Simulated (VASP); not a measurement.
# WS2 in VASP: relaxation of cell and atoms with LDA

Aim: the relaxation of cell and atoms of WS2 with LDA.

Everything below comes from runs of VASP 6.6.1. Logs are shortened: lines on timing, memory, paths and dates and some standing lists are left out, and cuts for length are marked.

**1. The sheet as given**

The cell holds a sheet with vacuum, 3 atoms: a = 3.170 Å, b = 3.170 Å, c = 19.140 Å, α = 90.00°, β = 90.00°, γ = 120.00°.

The cell was built by a generator and needn't be a form met in nature.

**2. Relaxation of cell and atoms, LDA**

The input, INCAR:

```
SYSTEM = WS2
PREC = Accurate ; ENCUT = 600
EDIFF = 1E-6 ; ISMEAR = 0
SIGMA = 0.03 ; LREAL = .False.
LASPH = .True. ; NELM = 120
ALGO = Normal ; ISIF = 3
LWAVE = .False. ; LCHARG = .False.
GGA = CA ; IBRION = 2
NSW = 60 ; EDIFFG = -0.005
LATTICE_CONSTRAINTS = .TRUE. .TRUE. .FALSE. ; KPAR = 2
```

The input, KPOINTS:

```
Automatic mesh
0
Gamma
  12 12 1
  0 0 0
```

The input, POSCAR:

```
WS2
1.0
    3.1700000000      0.0000000000      0.0000000000
   -1.5850000000      2.7453005300      0.0000000000
    0.0000000000      0.0000000000     19.1400000000
S W
2 1
Direct
    0.6666670000      0.3333330000      0.4179728300
    0.6666670000      0.3333330000      0.5820271700
    0.3333330000      0.6666670000      0.5000000000
```

Potentials or basis: VASP PAW LDA potentials, release 64 (S, W_sv).

The run is started by

```
$ cat potpaw_LDA.64/S/POTCAR potpaw_LDA.64/W_sv/POTCAR > POTCAR
$ mpirun -np 2 vasp_std > vasp.out
```

OUTCAR:

```text
SYSTEM = WS2
   PREC = Accurate
   ENCUT = 600
   EDIFF = 1E-6
   ISMEAR = 0
   LREAL = .False.
   LASPH = .True.
   NELM = 120
   ISIF = 3
   GGA = CA
   IBRION = 2
   NSW = 60
   EDIFFG = -0.005

 ion  position               nearest neighbor table
   1  0.667  0.333  0.418-   3 2.41   3 2.41   3 2.41
   2  0.667  0.333  0.582-   3 2.41   3 2.41   3 2.41
   3  0.333  0.667  0.500-   1 2.41   2 2.41   1 2.41   2 2.41   1 2.41   2 2.41

  LATTYP: Found a hexagonal cell.
 ALAT       =     3.1700000000
 C/A-ratio  =     6.0378548896

  Lattice vectors:

 A1 = (   3.1700000000,   0.0000000000,   0.0000000000)
 A2 = (  -1.5850000000,   2.7453005300,   0.0000000000)
 A3 = (   0.0000000000,   0.0000000000,  19.1400000000)

Analysis of symmetry for initial positions (statically):
=====================================================================
 Subroutine PRICEL returns:
 Original cell was already a primitive cell.

 Routine SETGRP: Setting up the symmetry group for a
 hexagonal supercell.

 Subroutine GETGRP returns: Found 12 space group operations
 (whereof 12 operations were pure point group operations)
 out of a pool of 24 trial point group operations.

The static configuration has the point symmetry D_3h.

Analysis of symmetry for dynamics (positions and initial velocities):
=====================================================================
 Subroutine PRICEL returns:
 Original cell was already a primitive cell.

 Routine SETGRP: Setting up the symmetry group for a
 hexagonal supercell.

 Subroutine GETGRP returns: Found 12 space group operations
 (whereof 12 operations were pure point group operations)
 out of a pool of 24 trial point group operations.

The dynamic configuration has the point symmetry D_3h.

 Subroutine INISYM returns: Found 12 space group operations
 (whereof 12 operations are pure point group operations),
 and found     1 'primitive' translations

----------------------------------------------------------------------------------------

                                     Primitive cell

  volume of cell :     166.5678

  direct lattice vectors                    reciprocal lattice vectors
     3.170000000  0.000000000  0.000000000     0.315457413  0.182129422  0.000000000
    -1.585000000  2.745300530  0.000000000     0.000000000  0.364258845  0.000000000
     0.000000000  0.000000000 19.140000000     0.000000000  0.000000000  0.052246604

  length of vectors
     3.170000000  3.170000000 19.140000000     0.364258845  0.364258845  0.052246604

  position of ions in fractional coordinates (direct lattice)
     0.666667000  0.333333000  0.417972830
     0.666667000  0.333333000  0.582027170
     0.333333000  0.666667000  0.500000000

  ion indices of the primitive-cell ions
   primitive index   ion index
                 1           1
                 2           2
                 3           3

----------------------------------------------------------------------------------------

 KPOINTS: Automatic mesh

Automatic generation of k-mesh.
 Grid dimensions read from file:
 generate k-points for:   12   12    1

 Generating k-lattice:

  Cartesian coordinates                     Fractional coordinates (reciprocal lattice)
     0.026288118  0.015177452  0.000000000     0.083333333  0.000000000  0.000000000
     0.000000000  0.030354904  0.000000000     0.000000000  0.083333333  0.000000000
     0.000000000  0.000000000  0.052246604     0.000000000  0.000000000  1.000000000

  Length of vectors
     0.030354904  0.030354904  0.052246604

  Shift w.r.t. Gamma in fractional coordinates (k-lattice)
     0.000000000  0.000000000  0.000000000

 Subroutine IBZKPT returns following result:
 ===========================================

 Found     19 irreducible k-points:

 Following reciprocal coordinates:
            Coordinates               Weight
  0.000000  0.000000  0.000000      1.000000
  0.083333  0.000000  0.000000      6.000000
  0.166667 -0.000000  0.000000      6.000000
  0.250000 -0.000000  0.000000      6.000000
  0.333333 -0.000000  0.000000      6.000000
  0.416667 -0.000000  0.000000      6.000000
[... 11 lines left out ...]
  0.333333  0.250000  0.000000     12.000000
  0.333333  0.333333  0.000000      2.000000
   k-points           NKPTS =     19   k-points in BZ     NKDIM =     19   number of bands    NBANDS=     17
   number of dos      NEDOS =    301   number of ions     NIONS =      3
   total plane-waves  NPLWV = 125440
   dimension x,y,z NGX =    28 NGY =   28 NGZ =  160
   dimension x,y,z NGXF=    56 NGYF=   56 NGZF=  320
   ions per type =               2   1
   NGX,Y,Z   is equivalent  to a cutoff of  14.68, 14.68, 13.90 a.u.
   NGXF,Y,Z  is equivalent  to a cutoff of  29.37, 29.37, 27.79 a.u.
 SYSTEM =  WS2
   PREC   = accura    normal or accurate (medium, high low for compatibility)
   ISTART =      0    job   : 0-new  1-cont  2-samecut
   ICHARG =      2    charge: 1-file 2-atom 10-const
   ISPIN  =      1    spin polarized calculation?
   LNONCOLLINEAR =      F non collinear calculations
   LSORBIT =      F    spin-orbit coupling
   LASPH  =      T    aspherical Exc in radial PAW
   ENCUT  =  600.0 eV  44.10 Ry    6.64 a.u.   6.33  6.33 38.23*2*pi/ulx,y,z
   NELM   =    120;   NELMIN=  2; NELMDL= -5     # of ELM steps
   EDIFF  = 0.1E-05   stopping-criterion for ELM
   LREAL  =      F    real-space projection
   EDIFFG = -.5E-02   stopping-criterion for IOM
   NSW    =     60    number of steps for IOM
   IBRION =      2    ionic relax: 0-MD 1-quasi-New 2-CG
   NFREE  =      1    steps in history (QN), initial steepest desc. (CG)
   ISIF   =      3    stress and relaxation
   ISYM   =      2    0-nonsym 1-usesym 2-fastsym
   POTIM  = 0.5000    time-step for ionic-motion
   TEBEG  =    0.0;   TEEND  =   0.0 temperature during run
   PSTRESS=    0.0 pullay stress
   NELECT =      26.0000    total number of electrons
   NUPDOWN=      -1.0000    fix difference up-down
   EMIN   =  10.00;   EMAX   =-10.00  energy-range for DOS
   EFERMI =   0.00;   METHOD = LEGACY
   ISMEAR =     0;   SIGMA  =   0.03  broadening in eV -4-tet -1-fermi 0-gaus
   EFERMI_NEDOS =   21; number of points for ismear=-14 and -15
   IALGO  =     38    algorithm
   IMIX   =      4    mixing-type and parameters
     AMIX     =   0.40;   BMIX     =  1.00
     AMIX_MAG =   1.60;   BMIX_MAG =  1.00
  volume/ion in A,a.u.               =      55.52       374.69
  Fermi-wavevector in a.u.,A,eV,Ry     =   0.881459  1.665716 10.571325  0.776970
  Thomas-Fermi vector in A             =   2.001958
   LORBIT       =      0    0 simple, 1 ext, 2 COOP (PROOUT), +10 PAW based schemes
   GGA     = CA    functional components
   LHFCALC =     F    Hartree Fock is set to
   AEXX    =    0.0000 exact exchange contribution
   IVDW    =     0    specifies the selected vdW correction
   LEPSILON=     F    determine dielectric tensor
   LRPA    =     F    only Hartree local field effects (RPA)
 conjugate gradient relaxation of ions
 non-spin polarized calculation
 Gauss-broadening in eV      SIGMA  =   0.03
  energy-cutoff  :      600.00
  volume of cell :      166.57
 maximum number of plane-waves:      5595
 NGX is ok and might be reduce to    28
   NGX = 13   NGY = 13   NGZ = 77

--------------------------------------- Ionic step        1  -------------------------------------------

 number of electron      25.9999997 magnetization

 Free energy of the ion-electron system (eV)
  ---------------------------------------------------
  ext. energy  EPLUGINS =         0.00000000
  ---------------------------------------------------
  free energy    TOTEN  =       -26.12509757 eV

  energy without entropy =      -26.12509757  energy(sigma->0) =      -26.12509757

------------------------ aborting loop because EDIFF is reached ----------------------------------------

  FORCE on cell =-STRESS in cart. coord.  units (eV):
  Direction    XX          YY          ZZ          XY          YZ          ZX
  --------------------------------------------------------------------------------------
  -------------------------------------------------------------------------------------
  Total       -1.8463155     -1.8463155     -1.4891682      0.0000000      0.0000000      0.0000000
  in kB      -17.7592822    -17.7592822    -14.3239650      0.0000000      0.0000000      0.0000000
  external PRESSURE =     -16.6141765 kB  Pullay stress =       0.0000000 kB

 VOLUME and BASIS-vectors are now :
 -----------------------------------------------------------------------------
  energy-cutoff  :      600.00
  volume of cell :      166.57
      direct lattice vectors                 reciprocal lattice vectors
     3.170000000  0.000000000  0.000000000     0.315457413  0.182129422  0.000000000
    -1.585000000  2.745300530  0.000000000     0.000000000  0.364258845  0.000000000
     0.000000000  0.000000000 19.140000000     0.000000000  0.000000000  0.052246604
[... 149 lines left out ...]
 POSITION                                       TOTAL-FORCE (eV/Angst)
 -----------------------------------------------------------------------------------
      1.56418      0.90308      8.00884         0.000000     -0.000000     -0.011592
      1.56418      0.90308     11.13116         0.000000     -0.000000      0.011592
     -0.00000      1.80616      9.57000        -0.000000      0.000000      0.000000
 -----------------------------------------------------------------------------------
    total drift:                                0.000157     -0.000091      0.000000

  FREE ENERGIE OF THE ION-ELECTRON SYSTEM (eV)
  ---------------------------------------------------
  free  energy   TOTEN  =       -26.1537829884 eV

  energy  without entropy=      -26.1537829884  energy(sigma->0) =      -26.15378299

--------------------------------------- Ionic step        6  -------------------------------------------

 number of electron      25.9999998 magnetization

 Free energy of the ion-electron system (eV)
  ---------------------------------------------------
  ext. energy  EPLUGINS =         0.00000000
  ---------------------------------------------------
  free energy    TOTEN  =       -26.15378603 eV

  energy without entropy =      -26.15378603  energy(sigma->0) =      -26.15378603

 E-fermi :  -1.4781     XC(G=0):  -4.1655

 val. band max:       -1.8025789179   @ k =   0.3333   0.3333   0.0000
 cond. band min:       0.1907246510   @ k =   0.3333   0.3333   0.0000
 fundamental gap:      1.9933035689
 Fermi energy:        -1.4780901757

 k-point     1 :       0.0000    0.0000    0.0000
  band No.  band energies     occupation
      1     -75.2504      2.00000
      2     -39.8124      2.00000
      3     -39.5914      2.00000
      4     -39.5914      2.00000
      5     -16.6901      2.00000
      6     -14.9591      2.00000
[... 9 lines left out ...]
     16       1.4370      0.00000
     17       1.4371      0.00000
[... 380 lines left out ...]
 POSITION                                       TOTAL-FORCE (eV/Angst)
 -----------------------------------------------------------------------------------
      1.56390      0.90292      8.00818        -0.000000      0.000000     -0.001994
      1.56390      0.90292     11.13182         0.000000      0.000000      0.001994
     -0.00000      1.80584      9.57000         0.000000     -0.000000      0.000000
 -----------------------------------------------------------------------------------
    total drift:                                0.000157     -0.000091      0.000000

  FREE ENERGIE OF THE ION-ELECTRON SYSTEM (eV)
  ---------------------------------------------------
  free  energy   TOTEN  =       -26.1537860302 eV

  energy  without entropy=      -26.1537860302  energy(sigma->0) =      -26.15378603

 reached required accuracy - stopping structural energy minimisation
```

Wall time 1.7 min (2 MPI ranks of AMD EPYC 9R45 (Zen 5), shared host); peak memory 0.29 GiB.

Results:

```
Free energy                            : -26.1538 eV
Relaxed volume                         : 54.05 Å³/atom
Relaxed cell                           : a = 3.128 Å, b = 3.128 Å, c = 19.140 Å, α = 90.00°, β = 90.00°, γ = 120.00°
Space group after relaxing (to 0.05 Å) : P-6m2 (No. 187)
Energy gained by relaxing              : 9.6 meV/atom
Ionic steps                            : 6
Band gap on the k mesh                 : 1.99 eV, direct
```

Step by step:
```tsv
step	energy change (eV)	largest force (eV/Å)	pressure (GPa)	volume (Å³)
1	0.0000	0.4711	-1.66	166.57
2	0.0265	0.7590	2.62	156.82
3	-0.0287	0.0155	-0.01	162.39
4	-0.0287	0.0256	0.01	162.31
5	-0.0287	0.0116	0.01	162.22
6	-0.0287	0.0020	0.00	162.16
```

Final structure:
```
S W
1.0
     3.12781    0.00000    0.00000
    -1.56390    2.70876    0.00000
     0.00000    0.00000   19.14000
S W
2 1
Direct
  0.66667 0.33333 0.41840
  0.66667 0.33333 0.58160
  0.33333 0.66667 0.50000
```

Caveat: spin-orbit coupling is left out, which moves the levels of the heavy elements. Expect the measured gap to be larger: semilocal functionals such as LDA lack the derivative discontinuity.
